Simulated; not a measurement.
Ta3Ti: competing structures

Method: DFT PBE, scalar-relativistic, plane waves, PAW. Settings: cutoff 420 eV, Γ-centred meshes spaced at most about 0.3 Å⁻¹, and about 0.25 Å⁻¹ or finer for metals (2π included), Gaussian smearing. No spin polarisation.

Energies over the elements count from the elements' standard structures at the same level, with no fitted energy shifts.

Temperature and zero-point effects are left out. The comparison covers the computed candidates alone. Spin–orbit coupling, which can matter for Ta, is left out.

Invented guesses were relaxed alike, and ends that match in structure were merged. ΔE counts from the first row. Coordination counts all near atoms (those within 1.25 times the shortest distance at each site; a plus sign parts nearer from farther groups). The ends were matched against large subsets of the Crystallography Open Database and the Materials Project, so a missing match doesn't prove that a structure is unreported.

```
#                   reached from               type and space group  atoms  Å³/atom    coordination  ΔE (meV/atom)  gap on mesh (eV)  in databases                                                                                                             checks
1               A15 type (Pm-3n)               A15, Pm-3n (No. 223)      8     18.2  Ta 2+12, Ti 12              0              0.00      no match                                                                                                                  -
2             NdCd3 type (Fm-3m)       BiF3 (D0_3), Fm-3m (No. 225)      4     18.0  Ta 8+6, Ti 8+6             17              0.00      no match  phonons real on a 2×2×2 q mesh, imaginary between its points (to 17i cm⁻¹, which can come from the interpolation)
3    TiAl3 (D0_22) type (I4/mmm)    TiAl3 (D0_22), I4/mmm (No. 139)      4     18.2    Ta 12, Ti 12            116              0.00      no match                                                                                                                  -
4             NbZn3 type (Pm-3m)      Cu3Au (L1_2), Pm-3m (No. 221)      4     18.4    Ta 12, Ti 12            152              0.00      no match                                                                                                                  -
5  Ni3Sn (D0_19) type (P6_3/mmc)  Ni3Sn (D0_19), P6_3/mmc (No. 194)      8     18.3    Ta 12, Ti 12            196              0.00      no match                                                                                                                  -
6                    random cell                    Im-3m (No. 229)      4     20.1      Ta 6, Ti 6           1052              0.00      no match                                                                                                                  -
7                    random cell              ReO3, Pm-3m (No. 221)      4     26.8      Ta 2, Ti 6           2383              0.00      no match                                                                                                                  -
```

The lowest: Space group Pm-3n (No. 223), cubic, a = 5.262 Å. Ti has 12 Ta at 2.94 Å; Ta is surrounded by 2 Ta at 2.63 Å, 4 Ti at 2.94 Å and 8 Ta at 3.22 Å. Its energy over the elements is +0.03 eV/atom. A positive value: parting into the elements would lower its energy. An observed structure of this formula, if there is one, may be missing.

```cif
data_structure
_symmetry_space_group_name_H-M 'P 1'
_symmetry_Int_Tables_number 1
_cell_length_a 5.2619
_cell_length_b 5.2619
_cell_length_c 5.2619
_cell_angle_alpha 90.000
_cell_angle_beta 90.000
_cell_angle_gamma 90.000
_cell_volume 145.69
loop_
_atom_site_label
_atom_site_type_symbol
_atom_site_fract_x
_atom_site_fract_y
_atom_site_fract_z
_atom_site_occupancy
Ti1 Ti 0.00000 0.00000 0.00000 1
Ti2 Ti 0.50000 0.50000 0.50000 1
Ta1 Ta 0.00000 0.50000 0.25000 1
Ta2 Ta 0.00000 0.50000 0.75000 1
Ta3 Ta 0.25000 0.00000 0.50000 1
Ta4 Ta 0.75000 0.00000 0.50000 1
Ta5 Ta 0.50000 0.75000 0.00000 1
Ta6 Ta 0.50000 0.25000 0.00000 1
```

The second: Space group Fm-3m (No. 225), cubic, a = 6.600 Å. Ti has 8 Ta at 2.86 Å and 6 Ta at 3.30 Å; Ta on a site of symmetry m-3m has 8 Ta at 2.86 Å and 6 Ti at 3.30 Å; Ta on a site of symmetry -43m is surrounded by 4 Ta at 2.86 Å, 4 Ti at 2.86 Å and 6 Ta at 3.30 Å. Counting all near atoms, the first has Ta 2+12, Ti 12 and the second has Ta 8+6, Ti 8+6. Cells relaxed within their symmetry can be saddle points. Some structure types and database cells were kept out of the candidates from the start, so a known form may be missing.
